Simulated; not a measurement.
The calculation used DFT PBE, scalar-relativistic, plane waves, PAW. All cells share a 420 eV cutoff and Γ-centred k meshes spaced at most about 0.3 Å⁻¹ (about 0.25 or finer for metals, 2π included). No spin polarisation.

These are static total energies at zero pressure.

Compare these two cells of NbHg₃Sb₄, each relaxed at this level.

A.

```
Nb Hg Sb
1.0
     5.84112   -5.99962    0.00000
     5.84112    5.99962    0.00000
     0.00000    0.00000    3.09658
Nb Hg Sb
1 3 4
Direct
  0.00000 0.00000 0.50000
  0.50000 0.00000 0.00000
  0.50000 0.50000 0.50000
  0.00000 0.50000 0.00000
  0.79229 0.79229 0.00000
  0.75874 0.24126 0.50000
  0.20771 0.20771 0.00000
  0.24126 0.75874 0.50000
```

B.

```
Nb Hg Sb
1.0
     6.51943    0.00000    0.00000
     0.00000    6.51943    0.00000
     0.00000    0.00000    6.51943
Nb Hg Sb
1 3 4
Direct
  0.00000 0.00000 0.00000
  0.50000 0.00000 0.00000
  0.00000 0.50000 0.00000
  0.00000 0.00000 0.50000
  0.25010 0.25010 0.25010
  0.74991 0.74991 0.25010
  0.74991 0.25010 0.74991
  0.25010 0.74991 0.74991
```

Question: Which form is favoured at zero pressure, and by what margin per atom?

Answer: A is lower, by 66 meV/atom. A has space group Cmmm (No. 65), 27.1 Å³/atom and no gap on its mesh; B has space group P-43m (No. 215), 34.6 Å³/atom and no gap. Counting Sb atoms around Hg and Nb (those within 1.25 times the shortest such distance or 1.15 times the sum of covalent radii; a plus sign parts nearer from farther groups; a slash parts the counts of unlike sites), A has Nb 6, Hg 2+4/6 and B has Nb 4, Hg 4. The denser one is the lower, and pressure would at first widen the difference. Even the lower one lies +0.11 eV/atom against the reference forms of the elements (uncorrected), so neither is stable at this level. In A, around Nb lie 6 Sb at 2.88–2.89 Å and 2 Nb at 3.10 Å; around Hg on a site of symmetry 2/m lie 2 Sb at 3.04 Å, 2 Hg at 3.10 Å and 4 Sb at 3.31 Å; Sb on a site of symmetry 2mm has 2 Nb at 2.88 Å, 2 Hg at 3.04 Å and 2 Sb at 3.10 Å; 2 more sites not described. In B, Nb is surrounded by 4 Sb at 2.82 Å and 6 Hg at 3.26 Å; around Hg lie 4 Sb at 2.82 Å and 2 Nb at 3.26 Å; around Sb lie 3 Hg at 2.82 Å and 1 Nb at 2.82 Å. Both come from invented guesses. The lowest form computed isn't among them: it has space group P4/mmm (No. 123), 30.3 Å³/atom and lies 4 meV/atom below the best shown.

Spin–orbit coupling, which can matter for Hg and Sb, is left out. Cells relaxed within their symmetry can be saddle points. Some candidate types were left out of the draw beforehand, so a known form may be missing.
